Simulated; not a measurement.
**A sheet of PdTeS under strain**

A free-standing layer, 3 atoms in a cell of 3.744 × 3.744 Å at 120° (1T type), 2.67 Å between its outer nuclei, built from a prototype, its stability not tested in these runs. The program: PBE+D3(BJ), PAW, 420 eV, 12×12×1 mesh. It is strained by x per cent equally along both axes, atoms relaxed; y is the tensile stress along x per length. The small cell can't ripple, as a free sheet would under compression.

| x (%) | y (N/m) |
| --- | --- |
| -4.0 | -1.77 |
| -2.0 | -1.32 |
| 0.0 | 0.00 |
| 2.0 | 1.23 |
| 4.0 | ? |
| 7.0 | 3.72 |

**Question.** Fit y = c1 x + c2 x² to the other rows, give the stiffness, and predict the missing row.

**Answer.** Least squares on the rows shown. y = 0.5058 x + 0.004638 x². The stiffness C11 + C12 is 100 c1 = 51 N/m. The two rows next to zero alone give 64 N/m, the better figure for small strains. With a term in x³ added, the coefficient of x becomes 0.6428, 27 % more, which shows how far this figure hangs on the form. At x = 4.0 the fit asked for gives 2.10 N/m. The run gave 2.34 N/m, so the fit is 0.24 N/m too low, within twice the rms miss on the fitted rows (0.21 N/m).

Spin polarisation was left out, and a magnetic state may lie lower. Where the gap has closed, the smearing of 0.02 eV or less is narrow for a metal on this mesh.

Wall time of the runs with 3 atoms in the input, where recorded: PBE+D3(BJ) cell relaxation, 1.8 min; PBE+D3(BJ) relaxation (5 runs), 92 s to 2.2 min each. They ran on one thread (processor not recorded). The times give a sense of scale, and aren't a controlled comparison. The program was a development build.
